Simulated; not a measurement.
The calculation used DFT PBE, scalar-relativistic, plane waves, PAW. Settings: cutoff 420 eV, Γ-centred meshes spaced at most about 0.3 Å⁻¹, and about 0.25 Å⁻¹ or finer for metals (2π included), Gaussian smearing. No spin polarisation.

Temperature and zero-point effects are left out.

Two forms of Mo2Ru3 were relaxed alike.

A.

```
Mo Ru
1.0
     2.75991    0.00000    0.00000
    -1.37996    2.39015    0.00000
     0.00000    0.00000   22.14149
Mo Ru
4 6
Direct
  0.33333 0.66667 0.94405
  0.33333 0.66667 0.35148
  0.66667 0.33333 0.05595
  0.66667 0.33333 0.64852
  0.33333 0.66667 0.74780
  0.33333 0.66667 0.15367
  0.33333 0.66667 0.54877
  0.66667 0.33333 0.84633
  0.66667 0.33333 0.25220
  0.66667 0.33333 0.45123
```

B.

```
Mo Ru
1.0
     2.76459    0.00000    0.00000
    -1.38230    2.39421    0.00000
     0.00000    0.00000   22.01355
Mo Ru
4 6
Cartesian
  0.0000 1.5961 14.2805
  0.0000 1.5961 18.7398
  1.3823 0.7981 3.2737
  1.3823 0.7981 7.7330
  0.0000 1.5961 1.0918
  0.0000 1.5961 5.5034
  0.0000 1.5961 9.9150
  1.3823 0.7981 16.5102
  1.3823 0.7981 20.9217
  1.3823 0.7981 12.0986
```

**Question.** Which placement of the atoms is lower in energy, and by how much?

**Answer.** B is lower, by 24 meV/atom. The two share one framework of sites and differ in which element sits where. A has Mo and Ru ordered on hcp sites, space group P-3m1 (No. 164), 14.6 Å³/atom and no gap on its mesh; B has Mo and Ru ordered on hcp sites, space group P6_3/mmc (No. 194), 14.6 Å³/atom and no gap. Counting all near atoms (those within 1.25 times the shortest distance at each site), A and B both have Mo 12, Ru 12. Even the lower one lies +0.05 eV/atom against the reference forms of the elements (uncorrected), so neither is stable at this level. Both come from invented guesses.

The k mesh leaves some 4 meV/atom of noise in the energy of each metallic cell. Cells relaxed within their symmetry can be saddle points.
